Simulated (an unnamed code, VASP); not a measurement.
# Cross-check of TiCd (TiCd in the Bh ordering) between VASP and the unnamed code

Aim: how closely do two programs agree when they are given the same cell, functional and k mesh? The cell is generated by rule, not measured, and may not be a known phase. Of the first pair: The cell is taken from a series of runs on this material, whose earlier steps may have relaxed, scaled, displaced or heated it; both programs get it as it stands.

Method: plane waves, with VASP 6.6.1 beside it; PBE, in the unnamed code.

## 1. Starting point

It takes space group P-6m2 (No. 187, hexagonal). The conventional cell has a = 2.925 Å, b = 2.925 Å, c = 5.145 Å, α = 90.00°, β = 90.00°, γ = 120.00°. Nearest to Cd lie 6 Cd at 2.92 Å and 6 Ti at 3.08 Å. Nearest to Ti lie 6 Ti at 2.92 Å and 6 Cd at 3.08 Å. Farther neighbours are not listed.

Structure file:

```cif
data_structure
_symmetry_space_group_name_H-M 'P 1'
_symmetry_Int_Tables_number 1
_cell_length_a 2.9247
_cell_length_b 2.9247
_cell_length_c 5.1453
_cell_angle_alpha 90.000
_cell_angle_beta 90.000
_cell_angle_gamma 120.000
_cell_volume 38.12
loop_
_atom_site_label
_atom_site_type_symbol
_atom_site_fract_x
_atom_site_fract_y
_atom_site_fract_z
_atom_site_occupancy
Cd1 Cd 0.33333 0.66667 0.25000 1
Ti2 Ti 0.66667 0.33333 0.75000 1
```

## 2. The unnamed code: relaxation of cell and atoms, PBE, pair 1

The unnamed code runs on its default PAW (the set named soft_2) files.

The relaxed volume is the usual yardstick between codes: in a stiff, nearly cubic crystal its relative difference is about their pressure difference at one cell divided by the bulk modulus.

File input.yaml:

```yaml
crystal:
  lattice:
    - [2.9247385903, 0.0, 0.0]
    - [-1.4623692952, 2.5328979186, 0.0]
    - [0.0, 0.0, 5.1452631711]
  atoms:
    - { symbol: Cd, position: [0.3333333333, 0.6666666667, 0.25] }
    - { symbol: Ti, position: [0.6666666667, 0.3333333333, 0.75] }
kpoints:
  mp_grid: { grid: [12, 12, 6] }
hamiltonian:
  xc: pbe
scf:
  occupations: { method: methfessel_paxton, width: 0.2 }
output:
  forces: true
  stress: true
  eigenvalues: true
relax:
  adjacent_minimum: "off"
  f_tol: 0.001
  max_steps: 60
  cell: { stress_tol: 0.01 }
```

Run with:

```
$ dft run input.yaml --threads 4 --pin off --max-ram 8192MiB --backend cpu --events-out ev --progress --plain --runs-dir out
```

Numbers of over 12 decimals in the logs are rounded to 6 here.

The program printed:

```text
Engine: dft, aarch64-unknown-linux-gnu
Pseudopotentials: kind: paw
Pseudopotential: Cd, paw, valence charge 20, recommended cutoff 420 eV (normal), Cd.paw
Pseudopotential: Ti, paw, valence charge 12, recommended cutoff 420 eV (normal), Ti.paw
Functional definition: PBE
  parameter kappa = 0.804
  parameter beta = 0.066725
  exchange = pbe_x(kappa = kappa, mu = beta*pi^2/3)
  correlation = pbe_c(beta = beta)
Crystal: 2 atoms, lattice volume = 38.116 Å³
Basis set: ecut = 420 eV, 725 PW (Γ), exchange–correlation on 40×40×72 points (8 copies of the dense FFT grid, shifted against one another)
Bands: 20, of which v1, the nominal top of the filled ones, is band 16 counted from 1 (15 counted from 0)
Symmetry: 12 space group operations
Space group: P-6m2 (ITA 187), of the structure as read, at distance tolerance 3.4e-5 Å
k-points: 76 of 864 (time reversal used)
Non-local potential: Cd, projectors of the file, l = 0: 3, l = 1: 2, l = 2: 2, l = 3: 1
Non-local potential: Ti, projectors of the file, l = 0: 3, l = 1: 2, l = 2: 3, l = 3: 1
PAW form: soft (Blöchl's): semilocal exchange-correlation on the pseudo side does not see the compensation charge
PAW one-centre angular grid: Cd, 590 points (default); XC on 64 Gauss nodes
PAW one-centre angular grid: Ti, 590 points (default); XC on 64 Gauss nodes
Initial density: superposition of atomic densities (neutral atoms: chi_scale 0, normalization atom), corrected by the library's trained network
Initial wavefunctions: pseudopotential atomic-orbital guess
Functional: x = pbe(κ = 0.804, μ = 0.219515), c = pbe(β = 0.066725)
SCF iter   1: F=—  HF=-10753.866288 eV  |F-HF|=—  |Δ(HF+E_count)|=         —  Δρ=6.02e-3  dr2=2.86e-2  ethr=1.77e-3  ⟨swp⟩=4.1  Hψ=5575  notcnv=0
preconditioner: auto → Kerker (q_TF=auto, 2.650 Å⁻¹)  [metal: Δε(μ)=0.016 eV  Ē_g=7.997 eV  σ=0.200 eV  W_gap=0.07  n_scr=10 (ndim 8)  ℏωp=24.1 eV  f_vac=0.000  D(μ)=1.76/eV (n_scr^D=22)]
SCF iter   2: F=—  HF=-10753.862527 eV  |F-HF|=—  |Δ(HF+E_count)|=   3.76e-3  S|Δr|=    0.00e0  Δρ=1.91e-3  dr2=2.14e-3  ethr=8.95e-5  ⟨swp⟩=1.0  Hψ=2128  notcnv=0
SCF iter   3: F=—  HF=-10753.862336 eV  |F-HF|=—  |Δ(HF+E_count)|=   1.90e-4  S|Δr|=    0.00e0  Δρ=1.07e-3  dr2=6.73e-4  ethr=6.68e-6  ⟨swp⟩=1.1  Hψ=1529  notcnv=0
SCF iter   4: F=—  HF=-10753.862279 eV  |F-HF|=—  |Δ(HF+E_count)|=   5.76e-5  S|Δr|=    0.00e0  Δρ=2.12e-4  dr2=1.61e-5  ethr=2.10e-6  ⟨swp⟩=2.0  Hψ=1752  notcnv=0
SCF iter   5: F=—  HF=-10753.862274 eV  |F-HF|=—  |Δ(HF+E_count)|=   4.19e-6  S|Δr|=    0.00e0  Δρ=4.91e-5  dr2=1.21e-6  ethr=5.04e-8  ⟨swp⟩=2.3  Hψ=2014  notcnv=0
SCF iter   6: F=—  HF=-10753.862275 eV  |F-HF|=—  |Δ(HF+E_count)|=   7.71e-8  S|Δr|=    0.00e0  Δρ=1.80e-5  dr2=1.13e-7  ethr=3.13e-10  ⟨swp⟩=5.0  Hψ=6079  notcnv=0
SCF iter   7: F=-10753.862275 eV  HF=-10753.862275 eV  |F-HF|=4.59e-9  |Δ(HF+E_count)|=  7.97e-10  S|Δr|=    0.00e0  Δρ=4.76e-6  dr2=8.93e-9  ethr=3.13e-10  ⟨swp⟩=4.0  Hψ=4575  notcnv=0
SCF 1 converged in 7 iterations: F = -10753.862275 eV  dr2 = 8.93e-9
  greatest PAW one-centre occupation: 1.000 electrons in one spin orbital (limit 2), on the Cd atom at site 0 (counted from 0), in its partial waves of l = 0
relax step   1: F+E_penalty+E_count = -10753.86227454 eV  Δ(F+E_penalty+E_count) = +0.000e0 eV  max|allowed force component| = 3.238e-17 eV/Å  Δτ_max = 0.0000 Å  P = -0.069 GPa  Ω = 38.116 Å³  (7 SCF iters, dr2 threshold 1.00e-7 eV, accepted)
[...]
relax step   2: F+E_penalty+E_count = -10753.86230125 eV  Δ(F+E_penalty+E_count) = -2.671e-5 eV  max|allowed force component| = 3.701e-17 eV/Å  Δτ_max = 0.0000 Å  P = +0.042 GPa  Ω = 38.066 Å³  energy of the carried Pulay correction = +1.338e-5 eV  (5 SCF iters, dr2 threshold 2.78e-8 eV, accepted)
[...]
relax step   3: F+E_penalty+E_count = -10753.86229860 eV  Δ(F+E_penalty+E_count) = +2.648e-6 eV  max|allowed force component| = 5.551e-17 eV/Å  Δτ_max = 0.0000 Å  P = -0.002 GPa  Ω = 38.085 Å³  energy of the carried Pulay correction = +8.162e-6 eV  (5 SCF iters, dr2 threshold 6.36e-9 eV, accepted)
[...]
relax step   4: F+E_penalty+E_count = -10753.86228692 eV  Δ(F+E_penalty+E_count) = +1.168e-5 eV  max|allowed force component| = 6.014e-17 eV/Å  Δτ_max = 0.0000 Å  P = -0.001 GPa  Ω = 38.085 Å³  stress off target by 3.51e-3 GPa  SCF on the basis re-selected at this cell (its energy is not comparable with the rows above)  (6 SCF iters)
basis re-selected at this cell: Δ(F+E_penalty+E_count) = +1.168e-5 eV, ΔP = +0.000 GPa vs the last step (what re-selecting the basis moved, of the pressure what is left beyond the Pulay correction that the steps carried, after the strain that the cell walked since its last selection, with what the two solves' SCF thresholds leave and, on support functions, any second-order correction that the steps lacked; it is no m [...]
SCF converged after 6 iterations
Stability not checked: this state was not tested for a lower state beside it, because cold or Methfessel-Paxton smearing, or corrected tetrahedra, fill the levels in a way that the test cannot read (fill_not_monotonic; see scf.lower_state_search)
Free energy (F): -10753.862287 eV
Harris-Foulkes:  -10753.862287 eV  (|F-HF|=1.82e-12)
Internal energy: -10753.865463 eV  (E = F + TS)
E sigma→0 (E₀):  -10753.863081 eV
Entropy (-TS):   0.003176 eV (1.588 meV/atom)
Fermi energy:    14.356550 eV
--- Per-component energies (eV) ---
  E_band       = -541.407460
  E_kinetic    = 776.675278
  E_local      = -3901.904340  (includes V_loc(G=0)·N_el)
  E_nonlocal   = 40.325429
  E_hartree    = 1797.719148
  E_xc         = -274.918905
  E_vxc        = -344.600056  (∫ρ·V_xc dr)
  E_paw        = -5128.639162  (= ΣΔE_a)
  E_vpaw       = -707.342191  (= ΣTr[D̂ρ^β])
  E_aug_tail   = 0.000129  (compensation charges beyond the density's cutoff)
  E_ewald      = -4063.123039
  E_smearing   = 0.003176  (= −TS)
  E_closure    = 0.000000  (closes the sum)
  Σ components = -10753.862287   (vs F -10753.862287, Δ=0.00e0)
--- Forces (eV/Å), atoms counted from 1 ---
  atom   1  Cd    -0.00000000     0.00000000     0.00000000
  atom   2  Ti     0.00000000    -0.00000000     0.00000000
  max |Σ_I F_I| component: 6.48e-17 eV/Å
--- Stress (GPa, compression-positive) ---
       -0.000157       0.000000       0.000000
       -0.000000      -0.000157      -0.000000
        0.000000      -0.000000      -0.003513
  P = ⅓ Tr σ = -0.0013 GPa (-0.013 kbar)
--- Band table (eV; the first three rows and the last of 76) ---
  k-point 0: bands = [... 12 lower, 6.1149, 6.4029, 12.2376, 12.7162, 15.4101, 15.4101, 16.7970, 16.7970]
  k-point 1: bands = [... 12 lower, 6.1150, 6.5725, 11.2185, 13.2954, 15.4177, 15.4177, 16.7945, 16.7945]
  k-point 2: bands = [... 12 lower, 6.1150, 7.0198, 9.9886, 13.6028, 15.4332, 15.4332, 16.7891, 16.7891]
  k-point 75: bands = [... 12 lower, 5.9055, 13.6112, 13.7851, 13.9384, 14.4069, 15.9290, 16.2032, 18.3942]
--- Relaxed structure (3 steps of the walk, 3 accepted, 1 SCFs on fresh bases) ---
  F+E_penalty+E_count = -10753.86228692 eV   max|allowed force component| = 6.014e-17 eV/Å   (the final SCF, on the basis selected at the relaxed cell)
  cell:  # Å, volume = 38.0853 Å³
    - [2.922896, 2.8849300492003722e-11, 0]
    - [-1.461448, 2.531302, 0]
    - [0, 0, 5.147546]
  atoms:
    - { symbol: Cd, position: [0.333333, 0.666667, 0.25] }
    - { symbol: Ti, position: [0.666667, 0.333333, 0.75] }
```

The job ended after 6.7 s (4 threads of Arm Neoverse V1, shared host; peak memory 0.41 GiB).

Reading the cycles: dr2 is the Hartree energy of the density residual (eV), the measure of convergence; HF is the Harris–Foulkes estimate of the energy, which meets the free energy F at convergence.

## 3. VASP: relaxation of cell and atoms, PBE, pair 1

The same cell, functional, mesh and smearing now go to VASP, with its own data sets.

Lines of VASP's logs that name or quote its potential files are left out.

File INCAR:

```
SYSTEM = TiCd
PREC = Accurate
ENCUT = 500
EDIFF = 1E-07
NELM = 120
ISMEAR = 1
SIGMA = 0.2
LREAL = .FALSE.
ALGO = Normal
GGA = PE
NBANDS = 18
LASPH = .TRUE.
LORBIT = 11
LWAVE = .FALSE.
LCHARG = .FALSE.
ISIF = 3
IBRION = 2
NSW = 80
EDIFFG = -0.005
GGA_COMPAT = .FALSE.
NELMIN = 4
```

File POSCAR:

```
TiCd
1.0
    2.9247390000      0.0000000000      0.0000000000
   -1.4623690000      2.5328980000      0.0000000000
    0.0000000000      0.0000000000      5.1452630000
Cd Ti
1 1
Direct
    0.3333332852      0.6666667983      0.2500000486
    0.6666666185      0.3333334650      0.7500000486
```

File KPOINTS:

```
Automatic mesh
0
Gamma
12 12 6
0 0 0
```

Potentials, in the order of the species: Cd and Ti_sv (PBE family, release 64).

Run with:

```
$ mpirun -np 1 vasp_std
```

The program printed:

```text
[banner, memory and clock lines left out]
running    1 mpi-ranks, on    1 nodes
 distrk:  each k-point on    1 cores,    1 groups
 distr:  one band on    1 cores,    1 groups

 POSCAR found type information on POSCAR CdTi
 POSCAR found :  2 types and       2 ions
 LDA part: xc-table for (Slater+PW92), standard interpolation
 POSCAR, INCAR and KPOINTS ok, starting setup
 FFT: planning ... GRIDC
 FFT: planning ... GRID_SOFT
 FFT: planning ... GRID
 WAVECAR not read
 entering main loop
       N       E                     dE             d eps       ncg     rms          rms(c)
DAV:   1     0.222871680389E+03    0.22287E+03   -0.12892E+04  2736   0.150E+03
DAV:   2     0.700461269683E+01   -0.21587E+03   -0.21170E+03  2808   0.410E+02
DAV:   3    -0.886232101668E+01   -0.15867E+02   -0.15669E+02  4758   0.101E+02
DAV:   4    -0.936915557091E+01   -0.50683E+00   -0.50478E+00  3074   0.143E+01
DAV:   5    -0.938432823675E+01   -0.15173E-01   -0.15172E-01  3580   0.205E+00    0.816E+00
DAV:   6    -0.840033254827E+01    0.98400E+00   -0.35300E+00  2954   0.192E+01    0.330E+00
DAV:   7    -0.832662855558E+01    0.73704E-01   -0.59572E-01  3152   0.454E+00    0.294E+00
DAV:   8    -0.831246432497E+01    0.14164E-01   -0.90202E-02  3310   0.274E+00    0.124E+00
DAV:   9    -0.831207184253E+01    0.39248E-03   -0.13863E-02  3010   0.119E+00    0.216E-01
DAV:  10    -0.831240576069E+01   -0.33392E-03   -0.10969E-03  3290   0.292E-01    0.701E-02
DAV:  11    -0.831241828275E+01   -0.12522E-04   -0.13929E-04  3404   0.978E-02    0.250E-02
DAV:  12    -0.831241942898E+01   -0.11462E-05   -0.14296E-05  3788   0.342E-02    0.922E-03
DAV:  13    -0.831241930423E+01    0.12475E-06   -0.29493E-06  3096   0.110E-02    0.318E-03
DAV:  14    -0.831241902362E+01    0.28061E-06   -0.17560E-07  2862   0.333E-03    0.464E-04
DAV:  15    -0.831241909836E+01   -0.74744E-07   -0.68910E-09  1526   0.795E-04
   1 F= -.83124191E+01 E0= -.83134855E+01  d E =-.831242E+01
 curvature:   0.00 expect dE= 0.000E+00 dE for cont linesearch  0.000E+00
 trial: gam= 0.00000 g(F)=  0.134E-40 g(S)=  0.152E-03 ort = 0.000E+00 (trialstep = 0.100E+01)
 search vector abs. value=  0.152E-03
 bond charge predicted
       N       E                     dE             d eps       ncg     rms          rms(c)
DAV:   1    -0.831629562592E+01   -0.38766E-02   -0.75370E-02  3310   0.338E+00    0.490E-01
DAV:   2    -0.831281187843E+01    0.34837E-02   -0.18060E-02  3502   0.141E+00    0.120E-01
DAV:   3    -0.831247154836E+01    0.34033E-03   -0.28094E-03  3156   0.372E-01    0.117E-01
DAV:   4    -0.831242555987E+01    0.45988E-04   -0.29585E-04  3862   0.125E-01    0.583E-02
DAV:   5    -0.831244628406E+01   -0.20724E-04   -0.81007E-05  3788   0.402E-02    0.247E-02
DAV:   6    -0.831245850896E+01   -0.12225E-04   -0.43554E-05  3676   0.288E-02    0.757E-03
DAV:   7    -0.831245781215E+01    0.69682E-06   -0.13886E-06  2832   0.907E-03    0.175E-03
DAV:   8    -0.831245776864E+01    0.43504E-07   -0.15515E-07  2832   0.303E-03
   2 F= -.83124578E+01 E0= -.83135270E+01  d E =-.386703E-04
 trial-energy change:   -0.000039  1 .order   -0.000039   -0.000152    0.000074
 step:   0.6724(harm=  0.6724)  dis= 0.00000  next Energy=    -8.312470 (dE=-0.509E-04)
 bond charge predicted
       N       E                     dE             d eps       ncg     rms          rms(c)
DAV:   1    -0.831288014294E+01   -0.42233E-03   -0.80822E-03  3306   0.110E+00    0.160E-01
DAV:   2    -0.831250329697E+01    0.37685E-03   -0.19137E-03  3482   0.460E-01    0.391E-02
DAV:   3    -0.831246582150E+01    0.37475E-04   -0.29480E-04  3148   0.121E-01    0.378E-02
DAV:   4    -0.831246245806E+01    0.33634E-05   -0.31559E-05  3872   0.408E-02    0.186E-02
DAV:   5    -0.831246656543E+01   -0.41074E-05   -0.85320E-06  3804   0.131E-02    0.798E-03
DAV:   6    -0.831246933638E+01   -0.27709E-05   -0.46433E-06  3666   0.939E-03    0.246E-03
DAV:   7    -0.831246947172E+01   -0.13534E-06   -0.13795E-07  2584   0.293E-03    0.547E-04
DAV:   8    -0.831246949143E+01   -0.19710E-07   -0.16010E-08  1480   0.101E-03
   3 F= -.83124695E+01 E0= -.83135377E+01  d E =-.503931E-04
 curvature:  -0.34 expect dE=-0.277E-06 dE for cont linesearch -0.119E-07
 trial: gam=-0.00983 g(F)=  0.832E-41 g(S)=  0.823E-06 ort = 0.231E-05 (trialstep = 0.934E+00)
 search vector abs. value=  0.792E-06
 reached required accuracy - stopping structural energy minimisation
```

Parts of OUTCAR (step 3):

```text
ion  position               nearest neighbor table
   1  0.333  0.667  0.250-   2 3.08   2 3.08   2 3.08   2 3.08   2 3.08   2 3.08
   2  0.667  0.333  0.750-   1 3.08   1 3.08   1 3.08   1 3.08   1 3.08   1 3.08

  LATTYP: Found a hexagonal cell.
 ALAT       =     2.9247390000
 C/A-ratio  =     1.7592212502

 Subroutine GETGRP returns: Found 12 space group operations
 (whereof  6 operations were pure point group operations)

The static configuration has the point symmetry C_3v.
 The point group associated with its full space group is D_3h.

 Found     76 irreducible k-points:

   k-points           NKPTS =     76   k-points in BZ     NKDIM =     76   number of bands    NBANDS=     18

   dimension x,y,z NGX =    24 NGY =   24 NGZ =   40
   dimension x,y,z NGXF=    48 NGYF=   48 NGZF=   80

   ENCUT  =  500.0 eV  36.75 Ry    6.06 a.u.   5.33  5.33  9.38*2*pi/ulx,y,z

   NELECT =      24.0000    total number of electrons

 k-points in reciprocal lattice and weights: Automatic mesh
   0.00000000  0.00000000  0.00000000       0.001
   0.08333333  0.00000000  0.00000000       0.007
   0.16666667  0.00000000  0.00000000       0.007
   0.25000000  0.00000000  0.00000000       0.007
   0.33333333  0.00000000  0.00000000       0.007
   0.41666667  0.00000000  0.00000000       0.007
   0.50000000  0.00000000  0.00000000       0.003
   0.08333333  0.08333333  0.00000000       0.007
   0.16666667  0.08333333  0.00000000       0.014
[...]
0.33333333  0.25000000  0.50000000       0.014
   0.33333333  0.33333333  0.50000000       0.002

 average (electrostatic) potential at core
       1 -36.6931       2 -75.4522

 E-fermi :   5.3983

 k-point     1 :       0.0000    0.0000    0.0000
  band No.  band energies     occupation
    ...
      8      -2.8521      2.00000
      9      -2.8521      2.00000
     10      -2.5455      2.00000
     11       3.2797      2.00000
     12       3.7701      2.00000
     13       6.4467     -0.00000
     14       6.4467     -0.00000
     15       7.8193     -0.00000
     16       7.8193     -0.00000
     17       8.9874     -0.00000
    ...

 k-point     2 :       0.0833    0.0000    0.0000
  band No.  band energies     occupation
    ...
      8      -2.9305      2.00000
      9      -2.8656      2.00000
     10      -2.3976      2.00000
     11       3.4479      2.00000
     12       3.8643      2.00000
     13       6.3144     -0.00000
     14       6.5763     -0.00000
     15       7.7881     -0.00000
     16       7.8749     -0.00000
     17       9.0056     -0.00000
    ...

 k-point     3 :       0.1667    0.0000    0.0000
  band No.  band energies     occupation
    ...
      8      -3.1310      2.00000
      9      -2.9022      2.00000
     10      -1.9157      2.00000
     11       3.9072      2.00000
     12       4.0745      2.00000
     13       6.0050     -0.00015
     14       6.9468     -0.00000
     15       7.7041     -0.00000
     16       8.1021     -0.00000
     17       9.0656     -0.00000
    ...

  Total       -0.0021476     -0.0021476      0.0049874     -0.0000000     -0.0000000      0.0000000
  in kB       -0.0900718     -0.0900718      0.2091783     -0.0000000     -0.0000000      0.0000000
  external PRESSURE =       0.0096782 kB  Pullay stress =       0.0000000 kB

  energy-cutoff  :      500.00
  volume of cell :       38.20
      direct lattice vectors                 reciprocal lattice vectors
     2.926674080  0.000000000  0.000000000     0.341684784  0.197271756 -0.000000000
    -1.463336539  2.534573828 -0.000000000    -0.000000000  0.394543646 -0.000000000
     0.000000000  0.000000000  5.149798770    -0.000000000  0.000000000  0.194182345

 POSITION                                       TOTAL-FORCE (eV/Angst)
 -----------------------------------------------------------------------------------
      0.00000      1.68972      1.28745        -0.000000     -0.000000      0.000000
      1.46334      0.84486      3.86235         0.000000      0.000000      0.000000
 -----------------------------------------------------------------------------------
    total drift:                                0.000693     -0.000664      0.000019

  FREE ENERGIE OF THE ION-ELECTRON SYSTEM (eV)
  ---------------------------------------------------
  free  energy   TOTEN  =        -8.3124694914 eV

  energy  without entropy=       -8.3156740780  energy(sigma->0) =       -8.31353769

 reached required accuracy - stopping structural energy minimisation

 total charge
# of ion       s       p       d       tot
------------------------------------------
    1        0.545   0.404   9.456  10.405
    2        2.209   6.071   1.898  10.178
--------------------------------------------------
tot          2.754   6.475  11.354  20.583

[... 3 further parts left out ...]
```

## 4. Differences

Known differences besides the potentials themselves: the data sets hold 32 valence electrons in the unnamed code (on its default PAW (the set named soft_2) files) and 24 in VASP; the cutoff is 420 eV in the unnamed code and 500 eV in VASP; the unnamed code adds a Pulay correction to the stress that steers its cell, VASP none. Total energies have different zeros and are not compared.

Both answers:

| quantity | unnamed code | VASP | difference |
| --- | --- | --- | --- |
| volume (Å³) | 38.09 | 38.20 | -0.30 % |
| edge a after relaxation, in the typed setting (Å) | 2.923 | 2.927 | -0.13 % |
| edge c after relaxation, in the typed setting (Å) | 5.147 | 5.150 | -0.04 % |

[end of part 1 of 2]

[Lines on the potential files, build, host, timing and source positions are cut from VASP's logs without a mark.]

[Logs are printed without paths, hosts, clocks, repeated set-up lines and the standing remarks that a program may print on its own settings, such as how far it seeks lower states.]

[Hosts, paths, dates, database ids (printed as entryN), source tags and the programs' standing remarks are cut or masked in the printed files.]

[VASP runs that did not converge can be left out without a line of their own.]
